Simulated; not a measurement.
## Trial structures of YAl3N4: starts and ends

Computed with DFT PBE, scalar-relativistic, plane waves, PAW. Settings: cutoff 420 eV, Γ-centred meshes spaced at most about 0.3 Å⁻¹ (2π included), Gaussian smearing. No spin polarisation in the final relaxations.

Each guess was relaxed in cell and atoms at zero pressure, within the symmetry of its start. Temperature and zero-point effects are left out. Coordination counts N atoms around Al and Y (those within 1.25 times the shortest such distance or 1.15 times the sum of covalent radii; a plus sign parts nearer from farther groups; a slash parts the counts of unlike sites). For orderings, «n of Z unlike» gives the unlike atoms among the Z nearest shared sites at the start, averaged over those sites.

```tsv
guess	made from	start group	V start (Å³/atom)	end group	V end (Å³/atom)	coordination at the end	gap on mesh (eV)	E over the lowest end (meV/atom)
1	Y/Al on rock salt sites, 4.0 of 12 unlike	P4/mmm	14.0	P4/mmm	10.5	Y 6, Al 1+5/2+4	0.87	202
2	Y/Al on rock salt sites, 6.0 of 12 unlike	I4/mmm	14.0	?	?	?	?	?
3	Y/Al on zinc blende sites, 4.0 of 12 unlike	P-4m2	14.0	P-4m2	12.3	Y 4, Al 4	2.08	0
4	Y/Al on rock salt sites, 5.0 of 12 unlike	Cmmm	14.0	Cmmm	10.1	Y 6, Al 6	1.76	148
```

Guess 2 as it starts:

```cif
data_structure
_symmetry_space_group_name_H-M 'I4/mmm'
_symmetry_Int_Tables_number 139
_cell_length_a 4.8167
_cell_length_b 4.8167
_cell_length_c 9.6334
_cell_angle_alpha 90.000
_cell_angle_beta 90.000
_cell_angle_gamma 90.000
_cell_volume 223.50
loop_
_atom_site_label
_atom_site_type_symbol
_atom_site_symmetry_multiplicity
_atom_site_Wyckoff_symbol
_atom_site_fract_x
_atom_site_fract_y
_atom_site_fract_z
_atom_site_occupancy
Y1 Y 2 b 0.50000 0.50000 0.00000 1
Al1 Al 2 a 0.00000 0.00000 0.00000 1
Al2 Al 4 d 0.00000 0.50000 0.25000 1
N1 N 4 e 0.50000 0.50000 0.25000 1
N2 N 4 c 0.00000 0.50000 0.00000 1
```

Problem. Fill in the missing row: what does this guess relax into, and where does it rank?

Solution. It ends in Y and Al ordered on rock salt sites, space group I4/mmm (No. 139), with a = 4.485 Å, c = 8.320 Å, 10.5 Å³/atom and a gap of 1.83 eV. It lies 218 meV/atom over the lowest end, above guess 1 and so the highest of the set. Counting N atoms around Al and Y, this end has Y 6, Al 2+4/6 and the lowest (guess 3) has Y 4, Al 4.

```cif
data_structure
_symmetry_space_group_name_H-M 'I4/mmm'
_symmetry_Int_Tables_number 139
_cell_length_a 4.4846
_cell_length_b 4.4846
_cell_length_c 8.3200
_cell_angle_alpha 90.000
_cell_angle_beta 90.000
_cell_angle_gamma 90.000
_cell_volume 167.33
loop_
_atom_site_label
_atom_site_type_symbol
_atom_site_symmetry_multiplicity
_atom_site_Wyckoff_symbol
_atom_site_fract_x
_atom_site_fract_y
_atom_site_fract_z
_atom_site_occupancy
Y1 Y 2 b 0.50000 0.50000 0.00000 1
Al1 Al 2 a 0.00000 0.00000 0.00000 1
Al2 Al 4 d 0.00000 0.50000 0.25000 1
N1 N 4 e 0.50000 0.50000 0.27163 1
N2 N 4 c 0.00000 0.50000 0.00000 1
```

The zero of energy is the elements' standard structures at the same level (N₂ as a molecule); no fitted shifts are applied.

Problem. Is the lowest end bound against the elements?

Solution. Yes: its formation energy is −1.222 eV/atom. It lies below the elements, which doesn't yet make it stable against other compounds or structures.

Kohn–Sham gaps at this level usually fall short of measured ones. Cells relaxed within their symmetry can be saddle points. A lower structure may well exist outside this small set. Some candidate types were left out of the draw beforehand, so a known form may be missing.

Time and hardware: 4 of the runs behind this (PBE cell relaxation; inputs of 8 atoms) took 8.9 to 19 s of wall time each, on one thread of AMD EPYC 9R45 (Zen 5). Launch command: `dft run input.yaml --threads 1 --pin off --max-ram 2560MiB --backend cpu --events-out ev --progress --plain --runs-dir out`. The hosts were shared, so the times are rough. The program was a development build.
